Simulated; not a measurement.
A trial cell of ZnIn2O4, before relaxation:

```cif
data_structure
_symmetry_space_group_name_H-M 'P 1'
_symmetry_Int_Tables_number 1
_cell_length_a 6.4203
_cell_length_b 6.4203
_cell_length_c 6.4203
_cell_angle_alpha 120.003
_cell_angle_beta 120.003
_cell_angle_gamma 89.995
_cell_volume 187.12
loop_
_atom_site_label
_atom_site_type_symbol
_atom_site_fract_x
_atom_site_fract_y
_atom_site_fract_z
_atom_site_occupancy
Zn1 Zn 0.50000 0.50000 0.50000 1
Zn2 Zn 0.50000 0.00000 0.00000 1
In1 In 0.87500 0.62500 0.25000 1
In2 In 0.12500 0.37500 0.75000 1
In3 In 0.50000 0.00000 0.50000 1
In4 In 0.00000 0.00000 0.00000 1
O1 O 0.74000 0.22000 0.98000 1
O2 O 0.28000 0.76000 0.52000 1
O3 O 0.74000 0.76000 0.98000 1
O4 O 0.74000 0.76000 0.52000 1
O5 O 0.26000 0.24000 0.48000 1
O6 O 0.26000 0.24000 0.02000 1
O7 O 0.26000 0.78000 0.02000 1
O8 O 0.72000 0.24000 0.48000 1
```

Computed with DFT PBE, scalar-relativistic, plane waves, PAW. Cutoff 420 eV, Gaussian smearing, Γ-centred meshes. Cell and atoms relax first on a coarse mesh, the cell is then made exact in the group found at 0.06 to 0.08 Å, and last on a converged mesh; the steps can't lower the symmetry of their start. No spin polarisation.

A guess keeps its type if space group and coordination stay and the shape of the cell changes little (axis ratios within about 15 %, angles within 6°); the volume may change.

**Question.** Does it keep its structure type, or change into something else?

**Answer.** It keeps its type. The symmetry stays Imma (No. 74). The volume per atom shrinks by 1.7 %, from 13.4 to 13.1 Å³. The shortest distance goes from 2.12 Å (In–O) to 2.10 Å (In–O). Counting neighbours within 15 % of an atom's shortest distance, the start has In 4/6, O 4, Zn 6 and the end In 4/6, O 4, Zn 6.

The last run used an 8×8×8 mesh for its 14-atom cell and Gaussian smearing of 0.02 eV. A structure relaxed within its symmetry needn't be a true minimum. Another cell of the same search, in Fd-3m, lies 34 meV/atom lower, so this cell isn't the stable form at this level.

In counts of neighbours, a slash parts the counts of unlike sites.

Cost: 3 of the runs behind this (PBE cell relaxation; inputs of 14 atoms) took 30 s to 5.1 min of wall time each, on one thread of Intel Xeon Platinum 8375C (Ice Lake). Launch command: `dft run input.yaml --threads 1 --pin off --max-ram 2560MiB --backend cpu --events-out ev --progress --plain --runs-dir out`. The hosts were shared, and the program was a development build.
